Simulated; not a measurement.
Method: DFT PBE, scalar-relativistic, plane waves, PAW. Settings: cutoff 420 eV, Γ-centred meshes spaced at most about 0.3 Å⁻¹, and about 0.25 Å⁻¹ or finer for metals (2π included), Gaussian smearing. No spin polarisation.

These are static total energies at zero pressure.

Question: Which of these relaxed structures of Sn₃O is the lowest in energy?
A.

```
Sn O
1.0
     0.00000    3.49832    3.49832
     3.49832    0.00000    3.49832
     3.49832    3.49832    0.00000
Sn O
3 1
Direct
  0.50000 0.50000 0.50000
  0.25000 0.25000 0.25000
  0.75000 0.75000 0.75000
  0.00000 0.00000 0.00000
```

B.

```
Sn O
1.0
     6.05374    0.00000    0.00000
    -3.02687    5.24269    0.00000
     0.00000    0.00000    5.78485
Sn O
6 2
Cartesian
  2.0214 0.0000 0.0000
  1.0107 1.7506 2.8924
  -1.0107 1.7506 0.0000
  4.0323 0.0000 2.8924
  2.0161 3.4921 0.0000
  -2.0161 3.4921 2.8924
  0.0000 3.4951 1.4462
  3.0269 1.7476 4.3386
```

C.

```
Sn O
1.0
    -2.85474    2.85474    2.85474
     2.85474   -2.85474    2.85474
     2.85474    2.85474   -2.85474
Sn O
3 1
Cartesian
  2.8547 0.0000 0.0000
  0.0000 2.8547 0.0000
  0.0000 0.0000 2.8547
  0.0000 0.0000 0.0000
```

Answer: B. The next of these, C, lies 212 meV/atom higher. Forms: B P6_322; C Im-3m; A BiF3 (D0_3) type, Fm-3m. Counting Sn atoms around O (those within 1.25 times the shortest such distance or 1.15 times the sum of covalent radii, 1.27 where that leaves under three; a plus sign parts nearer from farther groups; the shortest distance is added where it exceeds 1.18 times the sum of covalent radii): B has O 6 from 2.5 Å; C has O 6 from 2.9 Å; A has O 8+6 from 3.0 Å. All come from invented guesses.

Cells relaxed within their symmetry can be saddle points. Some candidate types were left out of the draw beforehand, so a known form may be missing.
